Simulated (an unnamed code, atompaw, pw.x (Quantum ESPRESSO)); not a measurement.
## From atom to crystal: PAW (atompaw) potential for lithium (Li)

| Quantity | Value |
| --- | --- |
| Element | Li (Z = 3) |
| Generator | atompaw 4.2.0.5 |
| Type | PAW |
| Functional | PBE |
| Relativity | scalar-relativistic |
| Frozen core | none |
| Valence charge | 3 |
| Reference configuration | 1s2 2s1 2p0 |
| Partial waves | 1s (bound): rc 0.65 bohr; 2s (bound): rc 1.20 bohr; 2p (bound, empty): rc 3.00 bohr; 2p channel at 3.45 Ry: rc 3.00 bohr; 3d channel at -0.15 Ry: rc 3.00 bohr |
| Local potential | troulliermartins scheme with l = 3 at 0 Ry, radius 2.55 bohr |
| Core correction | none |
| Augmentation charge | sinc compensation charge, radius 2.40 bohr; PAW radius 3.00 bohr; waves and projectors: custom polynom gramschmidtortho |

Atomic tests: cutoffs needed: 100 Ry and 140 Ry (the cutoffs (Ry, on a coarse ladder) from which the occupation-weighted sum of valence levels, in a spherical-Bessel basis at the reference potential, stays within 10 and 1 mRy of its value at 400 Ry); ghost test: no extra level below or beside the all-electron valence levels (s, p, d, f tested) (spherical-Bessel basis up to 400 Ry, 20 bohr box); lowest eigenvalue of the overlap operator: 0.37 (s channel).

Crystal test: bcc Li in pw.x 7.5, no spin, 13³ k-points, Fermi–Dirac smearing 0.01 Ry, cutoffs 170/900 Ry. The reference is all-electron LAPW (unnamed code) with the same functional, mesh and smearing; V0 and B0 come from Birch–Murnaghan fits to the pressures at five volumes. Errors are pseudo minus all-electron; Δ is the rms difference of the E(V) curves that follow from these fits, minima aligned, over ±6 % about the mean V0. Mesh and smearing are coarse, so the numbers serve the comparison and aren't converged zero-temperature values; the lattice is a test structure that the element need not adopt.

All-electron: a0 = 3.436 Å (V0 = 20.29 Å³/atom), B0 = 13.8 GPa.

**Question.** How far does the potential miss the all-electron equation of state?

**Answer.** mean pressure error (GPa): -0.26; a0 (Å): 3.414; a0 error (%): -0.64; B0 error (%): -7.4; Δ (meV/atom): 1.2. The largest radius (3.00 bohr) exceeds half the bond length (2.82 bohr), so the spheres overlap, which is one possible source of error among others. This is a poor potential for the solid.

```json
{"V (Å³/atom)": "19.352", "P all-electron (GPa)": "0.71", "P pseudo (GPa)": "0.37"}
{"V (Å³/atom)": "19.862", "P all-electron (GPa)": "0.30", "P pseudo (GPa)": "-0.00"}
{"V (Å³/atom)": "20.371", "P all-electron (GPa)": "-0.05", "P pseudo (GPa)": "-0.28"}
{"V (Å³/atom)": "20.880", "P all-electron (GPa)": "-0.38", "P pseudo (GPa)": "-0.60"}
{"V (Å³/atom)": "21.390", "P all-electron (GPa)": "-0.67", "P pseudo (GPa)": "-0.90"}
```

**Question.** At the middle volume, how do free energy and pressure move when the wave cutoff is lowered (ecutrho held at 900 Ry)?

**Answer.**

| cutoff (Ry) | shift of F (meV/atom) | shift of P (GPa) |
| --- | --- | --- |
| 76 | +662.7 | -20.09 |
| 102 | +78.9 | -3.88 |
| 136 | +1.3 | -0.11 |

The run at the middle volume (84 k-points, 10 iterations) took about 55 s on one core of a shared host (AMD EPYC 7R43 64-Core Processor, 256 threads, 1004 GiB, load 51).
